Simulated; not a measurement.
Input

```yaml
crystal:
  lattice:
    - [3.6701502514, 0.0, 0.0]
    - [-1.8350751257, 3.1784433535, 0.0]
    - [0.0, 0.0, 12.0203391941]
  atoms:
    - { symbol: Yb, position: [0.0, 0.0, 0.0] }
    - { symbol: Yb, position: [0.0, 0.0, 0.5] }
    - { symbol: Yb, position: [0.3333333333, 0.6666666667, 0.25] }
    - { symbol: Yb, position: [0.6666666667, 0.3333333333, 0.75] }
hamiltonian:
  xc: revpbe
  pseudopotentials:
    kind: paw
    paw:
      Yb: "pseudopotentials/Yb.paw"
basis:
  ecutwfc: 420
  fft_grid_basis: typed
kpoints:
  mp_grid: { grid: [11, 11, 3], shift: [0, 0, 0] }
magnetization:
  spin_polarized: false
scf:
  occupations: { method: fermi_dirac, width: 0.1 }
  lower_state_search: "off"
output:
  stress: true
  write_density: true
  write_potential: true
  elf: true
  volumetric_format: npy
```

and its output:

```
Engine: dft, x86_64-unknown-linux-gnu
Pseudopotentials: kind: paw
Pseudopotential: Yb, paw, valence charge 24, recommended cutoff 420 eV (normal) 
Functional definition: revPBE
  parameter kappa = 1.245
  parameter beta = 0.06672455060314922
  exchange = pbe_x(kappa = kappa, mu = beta*pi^2/3)
  correlation = pbe_c(beta = beta)
Crystal: 4 atoms, lattice volume = 140.222 Å³
Basis set: ecut = 420 eV, 2729 PW (Γ)
Bands: 58, of which v1, the nominal top of the filled ones, is band 48 counted from 1 (47 counted from 0)
Symmetry: 24 space group operations
Space group: P63/mmc (ITA 194), of the structure as read, at distance tolerance 5.2e-5 Å
k-points: 32 of 363
Non-local potential: Yb, projectors of the file, l = 0: 3, l = 1: 2, l = 2: 2, l = 3: 3
PAW form: soft (Blöchl's): semilocal exchange-correlation on the pseudo side does not see the compensation charge
PAW frozen core: Yb, regenerated for the run's functional, and the local potential with it (the file was generated under x = pbe(κ = 0.804, μ = 0.2195149727645171), c = pbe(β = 0.06672455060314922))
PAW one-centre angular grid: Yb, 590 points (default); XC on 64 Gauss nodes
Initial density: superposition of atomic densities (neutral atoms: chi_scale 0, normalization atom), corrected by the library's trained network
Initial wavefunctions: pseudopotential atomic-orbital guess
Functional: x = revpbe(κ = 1.245, μ = 0.2195149727645171), c = pbe(β = 0.06672455060314922)
SCF iter   1: F=—  HF=-55214.872235 eV  |F-HF|=—  |Δ(HF+E_count)|=         —  Δρ=7.75e-3  dr2=6.82e-2  ethr=1.77e-3  ⟨swp⟩=6.3  Hψ=6996  notcnv=0
SCF iter   2: F=—  HF=-55214.845212 eV  |F-HF|=—  |Δ(HF+E_count)|=   2.70e-2  Δρ=3.07e-3  dr2=1.11e-2  ethr=7.11e-5  ⟨swp⟩=1.9  Hψ=3213  notcnv=0
SCF iter   3: F=—  HF=-55214.840905 eV  |F-HF|=—  |Δ(HF+E_count)|=   4.31e-3  Δρ=1.30e-3  dr2=2.25e-3  ethr=1.16e-5  ⟨swp⟩=1.3  Hψ=2091  notcnv=0
SCF iter   4: F=—  HF=-55214.840510 eV  |F-HF|=—  |Δ(HF+E_count)|=   3.95e-4  Δρ=2.08e-4  dr2=4.38e-5  ethr=2.35e-6  ⟨swp⟩=2.0  Hψ=3282  notcnv=0
SCF iter   5: F=—  HF=-55214.840555 eV  |F-HF|=—  |Δ(HF+E_count)|=   4.50e-5  Δρ=9.38e-5  dr2=1.48e-5  ethr=4.56e-8  ⟨swp⟩=2.7  Hψ=3316  notcnv=0
SCF iter   6: F=—  HF=-55214.840555 eV  |F-HF|=—  |Δ(HF+E_count)|=   5.40e-7  Δρ=4.54e-5  dr2=4.21e-6  ethr=1.54e-8  ⟨swp⟩=2.0  Hψ=2991  notcnv=0
SCF iter   7: F=—  HF=-55214.840555 eV  |F-HF|=—  |Δ(HF+E_count)|=   4.05e-9  Δρ=2.92e-5  dr2=9.04e-7  ethr=4.39e-9  ⟨swp⟩=2.4  Hψ=3424  notcnv=0
SCF iter   8: F=—  HF=-55214.840555 eV  |F-HF|=—  |Δ(HF+E_count)|=   3.38e-7  Δρ=4.23e-6  dr2=2.56e-8  ethr=1.04e-10  ⟨swp⟩=9.3  Hψ=16428  notcnv=0
SCF iter   9: F=-55214.840555 eV  HF=-55214.840555 eV  |F-HF|=1.03e-9  |Δ(HF+E_count)|=   3.33e-8  Δρ=1.34e-6  dr2=3.06e-9  ethr=2.67e-11  ⟨swp⟩=9.3  Hψ=14572  notcnv=0
SCF 1 converged in 9 iterations: F = -55214.840555 eV  dr2 = 3.06e-9
SCF converged after 9 iterations
Free energy (F): -55214.840555 eV
Harris-Foulkes:  -55214.840555 eV  (|F-HF|=1.03e-9)
Internal energy: -55214.487088 eV  (E = F + TS)
E sigma→0 (E₀):  -55214.663821 eV
Entropy (-TS):   -0.353467 eV (-88.367 meV/atom)
Fermi energy:    11.068358 eV
--- Per-component energies (eV) ---
  E_band       = 27.010016
  E_kinetic    = 1418.831608
  E_local      = -24924.959169  (includes V_loc(G=0)·N_el)
  E_nonlocal   = 2192.556511
  E_hartree    = 10840.451555
  E_xc         = -654.473028
  E_vxc        = -813.285217  (∫ρ·V_xc dr)
  E_paw        = -29447.300252  (= ΣΔE_a)
  E_vpaw       = 472.968286  (= ΣTr[D̂ρ^β])
  E_aug_tail   = 0.000011  (compensation charges beyond the density's cutoff)
  E_ewald      = -14639.180271
  E_core_change = -0.414053  (= ΣΔE_core)
  E_smearing   = -0.353467  (= −TS)
  E_closure    = -0.000000  (closes the sum)
  Σ components = -55214.840555   (vs F -55214.840555, Δ=0.00e0)
--- Stress (GPa, compression-positive) ---
        1.529478       0.000000       0.000000
        0.000000       1.529478       0.000000
        0.000000       0.000000       1.514742
  P = ⅓ Tr σ = 1.5246 GPa (15.246 kbar)
--- Band table (eV; the first three rows and the last of 32) ---
  k-point 0: bands = ["-40.6591", "-40.6503", "-40.6496", "-40.6409", "-13.2046", "-13.0272", "-13.0262", "-12.8907", "-12.8907", "-12.8673", "-12.8673", "-12.8652", "-12.8652", "-12.8417", "-12.8417", "-12.8409", "5.8362", "7.1953", "7.1965", "9.1827", "10.4327", "10.4368", "10.4582", "10.4672", "10.4844", "10.4895", "10.5133", "10.5146", "10.5146", "10.5178", "10.5178", "10.5203", "10.5438", "10.5438", "10.5453", "10.5453", "10.5667", "10.5667", "10.5703", "10.5703", "10.6075", "10.6075", "10.6161", "10.6161", "10.6164", "10.6169", "10.6229", "10.6234", "11.4228", "12.5969", "12.6160", "13.7797", "13.7797", "13.8803", "13.8803", "13.9350", "14.2170", "14.2170"]
  k-point 1: bands = ["-40.6579", "-40.6545", "-40.6454", "-40.6421", "-13.1812", "-13.1166", "-12.9349", "-12.8874", "-12.8874", "-12.8785", "-12.8785", "-12.8663", "-12.8540", "-12.8540", "-12.8450", "-12.8450", "6.0006", "6.4741", "8.0508", "8.8320", "10.4357", "10.4397", "10.4510", "10.4520", "10.4936", "10.5032", "10.5102", "10.5171", "10.5191", "10.5191", "10.5220", "10.5220", "10.5321", "10.5321", "10.5341", "10.5341", "10.5798", "10.5798", "10.5836", "10.5836", "10.6024", "10.6024", "10.6087", "10.6087", "10.6165", "10.6168", "10.6230", "10.6233", "11.6114", "12.0460", "13.2134", "13.7252", "13.8441", "13.8441", "13.9204", "13.9204", "14.1471", "14.1471"]
  k-point 2: bands = ["-40.6578", "-40.6493", "-40.6486", "-40.6402", "-13.1950", "-13.0301", "-13.0290", "-12.9129", "-12.8977", "-12.8845", "-12.8821", "-12.8726", "-12.8706", "-12.8649", "-12.8453", "-12.8444", "6.0111", "7.3543", "7.3554", "9.3632", "10.4347", "10.4385", "10.4610", "10.4699", "10.4842", "10.4878", "10.5142", "10.5157", "10.5166", "10.5180", "10.5207", "10.5237", "10.5444", "10.5463", "10.5482", "10.5490", "10.5612", "10.5618", "10.5713", "10.5740", "10.6031", "10.6059", "10.6065", "10.6086", "10.6106", "10.6129", "10.6133", "10.6173", "11.3638", "12.5293", "12.6032", "13.4929", "13.6334", "13.7183", "13.9331", "14.0057", "14.1949", "14.3258"]
  k-point 31: bands = ["-40.6370", "-40.6367", "-40.6355", "-40.6353", "-13.1376", "-13.1320", "-13.1134", "-13.1034", "-13.0636", "-13.0563", "-13.0365", "-13.0141", "-12.9617", "-12.9380", "-12.9269", "-12.9192", "10.2527", "10.3120", "10.3895", "10.4050", "10.4528", "10.4584", "10.4818", "10.4891", "10.5087", "10.5118", "10.5197", "10.5197", "10.5211", "10.5274", "10.5289", "10.5318", "10.5345", "10.5397", "10.5419", "10.5492", "10.5559", "10.5631", "10.5653", "10.5734", "10.5905", "10.5913", "10.5976", "10.5978", "10.6704", "10.7241", "10.8460", "10.8842", "11.1294", "11.2721", "11.3164", "11.4320", "12.0378", "12.2339", "12.3060", "12.6149", "14.2828", "14.3444"]
```

The revPBE equation of state behind this (4 atoms in its input) took 8.7 s (wall time) on 2 threads of Intel Xeon Platinum 8488C (Sapphire Rapids). The host was shared with other jobs. The program was a development build.
